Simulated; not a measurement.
CsH, CsCl type, relaxed with r2SCAN, was run under altered settings. All numbers are computed, without spin polarisation but where a row says otherwise.

```
CELL_PARAMETERS angstrom
3.81309 0.00000 0.00000
0.00000 3.81309 0.00000
0.00000 0.00000 3.81309
ATOMIC_POSITIONS crystal
Cs 0.00000 0.00000 0.00000
H 0.50000 0.50000 0.50000
```

The base run's other keys:
```yaml
kpoints:
  mp_grid: { grid: [4, 4, 4] }
hamiltonian:
  xc: hse06
scf:
  occupations: { method: fixed }
  n_extra_bands: 4
```

It takes 9 iterations with 1045 plane waves at 420 eV and 10 k points, and leaves a mean stress of +0.21 GPa. The gap over this mesh is 3.621 eV. It ran on 4 threads of Arm Neoverse N1 (shared host).

Outcomes, with energy and stress as changes against the base:
```csv
setting,outcome,ΔF (meV/atom),Δ mean stress (GPa),gap on the mesh (eV),iterations,wall time
"PBE hybrid, exx coeff 0.4, omega 0.5 1/Å",converged,–,-0.1,3.363,10,10 s
hamiltonian.xc: r2scan50 (cutoff then 500 eV),converged,–,-0.5,6.089,11,14 s
"PBE hybrid, exx coeff 0.75, omega 0.3 1/Å",converged,–,-0.5,4.959,15,11 s
"PBE hybrid, exx coeff 0.1, omega 0.5 1/Å",converged,–,+0.1,2.847,9,9.3 s
scf.occupations: gaussian 0.5,converged,0.0,0.0,3.621,9,9.8 s
```
A dash marks a value that wasn't obtained or can't be compared. Stress is positive in compression. The base took 9.7 s.

- PBE hybrid, exx coeff 0.4, omega 0.5 1/Å. That is 40 % exact exchange, screened with ω = 0.5 1/Å, against HSE06's 25 % screened at 0.208 1/Å. The mean stress moves by -0.1 GPa and the gap on the mesh by -0.258 eV (to 3.363). Totals of different functionals aren't comparable.
- hamiltonian.xc: r2scan50. The cutoff follows the functional, from 420 to 500 eV. The mean stress moves by -0.5 GPa and the gap on the mesh by +2.468 eV (to 6.089). It's another functional on the same cell, so totals aren't comparable.
- PBE hybrid, exx coeff 0.75, omega 0.3 1/Å. That is 75 % exact exchange, screened with ω = 0.3 1/Å, against HSE06's 25 % screened at 0.208 1/Å. The mean stress moves by -0.5 GPa and the gap on the mesh by +1.338 eV (to 4.959). Totals of different functionals aren't comparable.
- PBE hybrid, exx coeff 0.1, omega 0.5 1/Å. That is 10 % exact exchange, screened with ω = 0.5 1/Å, against HSE06's 25 % screened at 0.208 1/Å. The mean stress moves by +0.1 GPa and the gap on the mesh by -0.774 eV (to 2.847). Totals of different functionals aren't comparable.

Within 1 meV an atom, 0.1 GPa and 0.005 eV of the base stay: scf.occupations: gaussian 0.5.

The runs are scalar-relativistic, without spin-orbit coupling.

The stress of a hybrid is loosely converged in these runs.

The meshes of the hybrids are coarse, so their gaps aren't converged to the digits shown.
